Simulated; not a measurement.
Elements on the sites of an ideal fluorite lattice, at a guessed lattice constant:

```yaml
crystal:
  lattice:
    - [-4.76083, 4.76083, 0.00000]
    - [-4.76083, 0.00000, 4.76083]
    - [0.00000, 4.76083, 4.76083]
  atoms:
    - { symbol: O, position: [0.87500, 0.87500, 0.37500] }
    - { symbol: O, position: [0.37500, 0.87500, 0.37500] }
    - { symbol: O, position: [0.87500, 0.37500, 0.37500] }
    - { symbol: O, position: [0.87500, 0.87500, 0.87500] }
    - { symbol: O, position: [0.37500, 0.37500, 0.37500] }
    - { symbol: O, position: [0.37500, 0.87500, 0.87500] }
    - { symbol: O, position: [0.87500, 0.37500, 0.87500] }
    - { symbol: O, position: [0.37500, 0.37500, 0.87500] }
    - { symbol: O, position: [0.62500, 0.62500, 0.12500] }
    - { symbol: O, position: [0.12500, 0.62500, 0.12500] }
    - { symbol: O, position: [0.62500, 0.12500, 0.12500] }
    - { symbol: O, position: [0.62500, 0.62500, 0.62500] }
    - { symbol: O, position: [0.12500, 0.12500, 0.12500] }
    - { symbol: O, position: [0.12500, 0.62500, 0.62500] }
    - { symbol: O, position: [0.62500, 0.12500, 0.62500] }
    - { symbol: O, position: [0.12500, 0.12500, 0.62500] }
    - { symbol: Si, position: [0.00000, 0.50000, 0.00000] }
    - { symbol: Si, position: [0.50000, 0.00000, 0.50000] }
    - { symbol: Zr, position: [0.50000, 0.00000, 0.00000] }
    - { symbol: Zr, position: [0.00000, 0.50000, 0.50000] }
    - { symbol: Ta, position: [0.00000, 0.00000, 0.00000] }
    - { symbol: Ta, position: [0.50000, 0.50000, 0.50000] }
    - { symbol: Bi, position: [0.00000, 0.00000, 0.50000] }
    - { symbol: Bi, position: [0.50000, 0.50000, 0.00000] }
```

Cell and atoms were relaxed without symmetry on coarser meshes and computed once more. Theory: DFT PBE, scalar-relativistic, plane waves, PAW.

Cutoff 420 eV; k points 4×4×4 on the computed 24-atom cell (Γ-centred); Gaussian smearing, width 0.02 eV; no spin polarisation.

The relaxation ran on 2×2×2 (shifted) and then 3×3×3 k points with a smearing of 0.1 eV, from sites shaken by 0.02 Å.

Problem. What does the relaxation give?

Solution. A volume of 12.02 Å³/atom and a gap on the mesh of 2.96 eV. It lies 2.54 eV/atom below the elements' standard states (static lattices, no corrections for gases). The atoms leave their sites by 0.56 Å (root mean square) and 0.99 Å at most, and the cell stretches by up to 6.8 % at fixed volume, so the lattice hasn't survived.

```yaml
crystal:
  lattice:
    - [-5.27844, 5.05525, -0.27183]
    - [-5.22462, -0.21799, 5.46541]
    - [-0.01214, 4.77131, 5.23524]
  atoms:
    - { symbol: O, position: [0.79486, 0.89692, 0.39711] }
    - { symbol: O, position: [0.39905, 0.96288, 0.36988] }
    - { symbol: O, position: [0.94979, 0.38488, 0.27795] }
    - { symbol: O, position: [0.87372, 0.80657, 0.93136] }
    - { symbol: O, position: [0.44137, 0.27587, 0.39964] }
    - { symbol: O, position: [0.45780, 0.88876, 0.77018] }
    - { symbol: O, position: [0.85356, 0.48177, 0.88371] }
    - { symbol: O, position: [0.34170, 0.34650, 0.87673] }
    - { symbol: O, position: [0.57885, 0.63565, 0.19141] }
    - { symbol: O, position: [0.11620, 0.67111, 0.17097] }
    - { symbol: O, position: [0.68062, 0.13949, 0.03460] }
    - { symbol: O, position: [0.64856, 0.54661, 0.59314] }
    - { symbol: O, position: [0.15365, 0.03842, 0.10738] }
    - { symbol: O, position: [0.18766, 0.60947, 0.53246] }
    - { symbol: O, position: [0.66207, 0.14974, 0.65235] }
    - { symbol: O, position: [0.04918, 0.16256, 0.70294] }
    - { symbol: Si, position: [0.84614, 0.56107, 0.06306] }
    - { symbol: Si, position: [0.52466, 0.00370, 0.48595] }
    - { symbol: Zr, position: [0.49635, 0.01238, 0.99206] }
    - { symbol: Zr, position: [0.97587, 0.50118, 0.51805] }
    - { symbol: Ta, position: [0.97308, 0.97543, 0.03119] }
    - { symbol: Ta, position: [0.47900, 0.43988, 0.54452] }
    - { symbol: Bi, position: [0.03303, 0.00306, 0.48230] }
    - { symbol: Bi, position: [0.48432, 0.50346, 0.98353] }
```

Spin-orbit coupling is left out, which matters for the bands of heavy elements.

Cost: 2 runs of about 5.6 core-minutes in all (earlier runs that led there not counted), on Intel Xeon 6975P-C (Granite Rapids) (shared hosts).